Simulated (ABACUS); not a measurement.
# PtS: equation of state with PBE

The system is PtS.

```
Pt S
1.0
     3.52876    0.00000    0.00000
    -1.76438    3.05600    0.00000
     0.00000    0.00000    3.44390
Pt S
1 1
Cartesian
  0.0000 0.0000 0.0000
  1.7644 1.0187 1.7219
```

The cell comes from a database or a generator and needn't be the stable form of this composition.

* Program: ABACUS 3.10.1
* Task: equation of state
* Functional: PBE
* Potentials or basis: PseudoDojo NC SR 0.4.1 PBE standard
* Cutoff: 1143 eV
* Density cutoff: 4572 eV
* Basis: plane waves
* k mesh: 9 × 9 × 8
* Occupations: fermi-dirac, width 0.05 eV
* Spin: no spin polarisation
* Radial cutoff of the potentials (pseudo_rcut): 7 bohr
* SCF threshold on the density: 1e-08
* Max SCF steps: 100
* Eigensolver: dav
* Mixing: broyden
* Mixing share: 0.7
* Symmetry key: 1
* Bands: 16

The equilibrium volume is 16.67 Å³/atom (rough: see the caveat) and the bulk modulus at fixed shape and positions is 144 GPa (rough).

Energy against volume, from the lowest point:
| volume (Å³/atom) | energy (meV/atom) |
| --- | --- |
| 17.455 | 0.00 |
| 17.827 | 16.37 |
| 18.198 | 37.58 |
| 18.569 | 63.02 |
| 18.941 | 92.12 |
| 19.312 | 124.40 |
| 19.683 | 159.40 |

All runs of the series together: 3.4 min on 4 threads of Intel(R) Xeon(R) Platinum 8259CL CPU @ 2.50GHz (Skylake/Cascade Lake) (shared host).

Caveat: the minimum lies near or beyond the end of the volumes run; the cell was scaled at fixed shape and fractional positions, which overstates the stiffness of a crystal with free parameters, most of all of layers and chains. The run has no spin-orbit coupling, so splittings on Pt are missing.
